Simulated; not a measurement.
**Charge transition levels of a N vacancy in zincblende AlN**

Supercell of 63 atoms (a = 8.755 Å, b = 8.755 Å, c = 8.755 Å, α = 90.00°, β = 90.00°, γ = 90.00°), the single k point (¼, ¼, ¼) without its symmetry partners, the program with PAW and plane waves, without spin–orbit coupling. Each charge state was relaxed with PBEsol; other functionals are single points on PBEsol atoms; where several starts ran, each row takes the lowest. The valence top and gap of the host come from its small cell on a dense mesh, with the band extrema sought between the mesh points, lined up by the mean potential. Energies hold the monopole and alignment terms (assumed dielectric constant 8.5) and put the Fermi level at the host's valence top.

PBEsol (host gap 3.19 eV):

```csv
charge,energy less that of q = +3 (eV),moment (μB),nearest atoms to the placed atom or the middle of the vacant sites (Å)
+3,0.000,0 (no spin),"Al 2.29, Al 2.29, Al 2.29, Al 2.29"
+2,0.084,1.0,"Al 2.10, Al 2.11, Al 2.11, Al 2.11"
+1,0.346,0 (no spin),"Al 1.94, Al 1.95, Al 1.95, Al 1.95"
0*,3.607,1.0,"Al 1.87, Al 1.88, Al 1.89, Al 1.90"
−1*,7.308,0 (no spin),"Al 1.82, Al 1.84, Al 1.85, Al 1.86"
```

Q: Where do the PBEsol transition levels lie? A level (q/q′) is [E(q′) − E(q)]/(q − q′).

A: Among the charges computed, from the valence top: (+3/+2) at 0.08 eV; (+2/+1) at 0.26 eV; (+1/0) at 3.26 eV (with a starred state), above the gap; (0/−1) at 3.70 eV (with a starred state), above the gap.

HSE06 (host gap 4.55 eV):

| charge | energy less that of q = +3 (eV) | moment (μB) | nearest atoms to the placed atom or the middle of the vacant sites (Å) |
| --- | --- | --- | --- |
| +3 | 0.000 | 0 (no spin) | Al 2.29, Al 2.29, Al 2.29, Al 2.29 |
| +2 | 0.826 | 1.0 | Al 2.10, Al 2.11, Al 2.11, Al 2.11 |
| +1 | 1.918 | 0 (no spin) | Al 1.94, Al 1.95, Al 1.95, Al 1.95 |
| 0 | 6.114 | 1.0 | Al 1.87, Al 1.88, Al 1.89, Al 1.90 |
| −1 | 10.856 | 0 (no spin) | Al 1.82, Al 1.84, Al 1.85, Al 1.86 |

Q: Where do the HSE06 transition levels lie? A level (q/q′) is [E(q′) − E(q)]/(q − q′).

A: Among the charges computed, from the valence top: (+3/+2) at 0.83 eV; (+2/+1) at 1.09 eV; (+1/0) at 4.20 eV; (0/−1) at 4.74 eV, above the gap.

Q: By HSE06 the formation energies against the elements at the valence top are -0.11 eV (q = +3), 0.71 eV (q = +2), 1.80 eV (q = +1), 6.00 eV (q = 0), 10.74 eV (q = −1). Which of these states is stable with the Fermi level 3.41 eV above the valence top?

A: E(q) + q·E_F gives 10.12 eV (q = +3), 7.53 eV (q = +2), 5.21 eV (q = +1), 6.00 eV (q = 0), 7.33 eV (q = −1), so q = +1.

* the charge sits partly or wholly in a band of the host, so this cell can't place a level with this state, and a match or miss with it says little.

A level within a few tenths of an eV of an edge may be shallow, or near the edge only because that functional's gap is too small. A cell of this size at one k point can't place a shallow carrier.

Semilocal functionals tend to spread a hole or an electron that a hybrid traps, and a hybrid on PBEsol atoms lacks the distortion that traps it.

Each state relaxed from few starts and may have missed a lower structure; the structure can change with the charge, also beyond the atoms listed.

The alignment term reaches 0.89 eV here, and the levels are uncertain by a good part of that.

By PBEsol the host's top filled band at this k point lies 0.08 eV below the valence top and its lowest empty band 0.85 eV above the conduction edge. A charge in those bands shifts the levels by as much, and the point-charge term doesn't apply to it.

A level outside the gap means that one of its two charge states isn't stable for a Fermi level in the gap, in this cell.

The nitrogen vacancy acts as a donor that can take up several holes. In HSE06 the +1 state is the most stable of those computed over most of the gap, giving way to +2 and +3 only low in it. The usual picture of an anion vacancy explains this: the aluminium dangling bonds combine into a symmetric a₁ level, which holds two electrons at +1, and a higher t₂ set. Further electrons must enter t₂ or conduction-like states, hence the wide separation between (+2/+1) and (+1/0).

Emptying a₁ removes the bonding among the aluminium neighbours, and their mutual repulsion and the pull of their remaining nitrogen neighbours drive them outward, from about 1.95 Å at +1 to 2.29 Å at +3. This relaxation favours the higher charges and probably offsets much of the repulsion between the two a₁ electrons, keeping the two lower levels close together.

The small HSE06 formation energy of +3 at the valence top suggests strong compensation of acceptors, which nitrogen-poor growth would favour further.

Wall time of the runs, where recorded: PBEsol single point (4 runs), 0.7 to 13 s each on 7 to 8 threads, plus one NVIDIA GB300 GPU for one of the runs; PBEsol relaxation (5 runs, 63 atoms), 4.8 s to 1.7 min each on 7 to 8 threads, plus one NVIDIA GB200 GPU for 3 of the runs; HSE06 single point (9 runs), 7.9 s to 3.5 min each on 7 to 8 threads, plus one NVIDIA GB200 or GB300 GPU for 4 of the runs. They ran on 7 to 8 threads of Arm Neoverse V2 (where recorded), plus one NVIDIA GB200 or GB300 GPU for 8 of the runs. Launch command of the longest: `dft run in.yaml --threads 7 --pin off --max-ram 13300MiB --runs-dir r --events-out ev --progress --plain`. The times give a sense of scale, and aren't a controlled comparison. Some machines were shared with other jobs. The program was a development build.
